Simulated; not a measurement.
Computed with an electronic-structure code, DFT PBE, scalar-relativistic, plane waves, PAW. Settings: cutoff 420 eV, Γ-centred meshes spaced at most about 0.3 Å⁻¹, and about 0.25 Å⁻¹ or finer for metals (2π included), Gaussian smearing. No spin polarisation.

Temperature and zero-point effects are left out.

Question: Order these relaxed structures of Hf4Te by energy, lowest first, with the energy over the lowest of them.
A.

Space group P-3m1 (No. 164). a = 3.416 Å, b = 3.416 Å, c = 11.550 Å, α = 90.00°, β = 90.00°, γ = 120.00°
```tsv
atom	site	symmetry	x	y	z
Hf	2d	3m.	0.6667	0.3333	0.8103
Hf	2d	3m.	0.6667	0.3333	0.3919
Te	1a	-3m.	0.0000	0.0000	0.0000
```

B.

Space group I4/m (No. 87). a = 7.451 Å, b = 7.451 Å, c = 4.030 Å, α = 90.00°, β = 90.00°, γ = 90.00°
```tsv
atom	site	symmetry	x	y	z
Hf	8h	m..	0.1936	0.4012	0.0000
Te	2a	4/m..	0.0000	0.0000	0.0000
```

C.

Space group P6_3/mmc (No. 194). a = 3.413 Å, b = 3.413 Å, c = 23.004 Å, α = 90.00°, β = 90.00°, γ = 120.00°
| atom | site | symmetry | x | y | z |
| --- | --- | --- | --- | --- | --- |
| Hf | 4f | 3m. | 0.3333 | 0.6667 | 0.5540 |
| Hf | 4f | 3m. | 0.3333 | 0.6667 | 0.3438 |
| Te | 2b | -6m2 | 0.0000 | 0.0000 | 0.2500 |

Answer: C (0 meV/atom), B (29 meV/atom), A (58 meV/atom). Counting Hf atoms around Te (those within 1.25 times the shortest such distance or 1.15 times the sum of covalent radii): C has Te 6; B has Te 12; A has Te 6. All come from invented guesses. The lowest form computed isn't among them: it has space group P4/nmm (No. 129), 24.3 Å³/atom and lies 55 meV/atom below the best shown.

The k mesh leaves some 4 meV/atom of noise in the energy of each metallic cell. These runs have no spin–orbit coupling, which can matter for Hf and Te. Cells relaxed within their symmetry can be saddle points. Some structure types and database cells were kept out of the candidates from the start, so a known form may be missing.
